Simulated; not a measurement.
**ThSeO (PbFCl-type structure)**

Level of theory: DFT, PBE, scalar-relativistic, no spin polarisation; plane waves to 420 eV with PAW datasets, Γ-centred 8×8×4 mesh, 0.05 eV Gaussian smearing; PAW files: the program's generated set soft_2.

```yaml
crystal:
  lattice:
    - [4.03868, 0.00000, 0.00000]
    - [0.00000, 4.03868, 0.00000]
    - [0.00000, 0.00000, 7.10298]
  atoms:
    - { symbol: Th, position: [0.50000, 0.00000, 0.18745] }
    - { symbol: Th, position: [0.00000, 0.50000, 0.81255] }
    - { symbol: O, position: [0.00000, 0.00000, 0.00000] }
    - { symbol: O, position: [0.50000, 0.50000, 0.00000] }
    - { symbol: Se, position: [0.50000, 0.00000, 0.63635] }
    - { symbol: Se, position: [0.00000, 0.50000, 0.36365] }
```

The start was a prototype's sites filled with these elements; the Crystallography Open Database holds the compound in this structure.

Elastic constants come from the stress of slightly strained cells with relaxed atoms, in GPa, Voigt order xx, yy, zz, yz, xz, xy in the Cartesian frame of the vectors above.

```
208.8  84.9  85.6   0.0   0.0   0.0
 84.9 208.8  85.6   0.0   0.0   0.0
 85.6  85.6 144.1   0.0   0.0   0.0
  0.0   0.0   0.0  63.2   0.0   0.0
  0.0   0.0   0.0   0.0  63.2   0.0
  0.0   0.0   0.0   0.0   0.0  79.9
```

**Question.** Work out the Voigt, Reuss and Hill moduli.

**Answer.** Voigt: K = (C11 + C22 + C33 + 2(C12 + C13 + C23))/9 = 119 GPa, G = (C11 + C22 + C33 − C12 − C13 − C23 + 3(C44 + C55 + C66))/15 = 62 GPa. Reuss, from the compliances S = C⁻¹: K = 116 GPa, G = 58 GPa. Hill means: K = 117 GPa, G = 60 GPa.

**Question.** And Young's modulus, Poisson's ratio, Pugh's ratio and the anisotropy?

**Answer.** E = 9KG/(3K + G) = 153 GPa, ν = (3K − 2G)/(6K + 2G) = 0.28, K/G = 1.96 (over the 1.75 that Pugh's rule, made for metals, takes as the line between brittle and ductile), universal anisotropy index 5G_V/G_R + K_V/K_R − 6 = 0.34. The eigenvalues of C are 63, 63, 77, 80, 124, 361 GPa, all positive.

**Question.** What sound velocities and Debye temperature follow for a polycrystal?

**Answer.** With a density of 9.374 g/cm³ (mean mass 109.0 u, 19.31 Å³/atom), K = 117.4 and G = 59.8 GPa from the unrounded constants, v_l = √((K + 4G/3)/ρ) = 4590 m/s and v_t = √(G/ρ) = 2530 m/s. The mean [(1/v_l³ + 2/v_t³)/3]^(−1/3) is 2820 m/s, and θ_D = (ħ/k_B)(6π²/V)^(1/3) v_m ≈ 310 K, with V the volume an atom. This is the low-temperature, elastic estimate.

Run time: 3.6 min on 4 threads of Arm Neoverse V2, with other jobs on the host, peak memory 0.75 GiB.

 Scalar-relativistic only: spin–orbit splittings of the heavy atoms' levels are missing.

The elastic anisotropy is moderate: ThSeO resists stretching in the plane much more than along c, with C11 at 208.8 GPa against 144.1 GPa for C33. The structure suggests why. Short, strongly polar Th–O bonds form continuous sheets normal to c, while strain along c can be taken up largely in the selenium region, where the larger, more polarisable anion makes longer and softer bonds to thorium.

This is nevertheless no van der Waals solid. C13 practically equals C12, and C44 is not far below C66, as expected when Th–Se bonding ties neighbouring sheets together. Shear between the layers is not a uniquely easy mode either, since the in-plane shear resistance given by half of C11 − C12 is about as low as C44. A picture of rigid slabs sliding over one another therefore doesn't fit.

The positive eigenvalues establish stability against small homogeneous strains, but not against phonons of finite wavevector or decomposition into other phases.
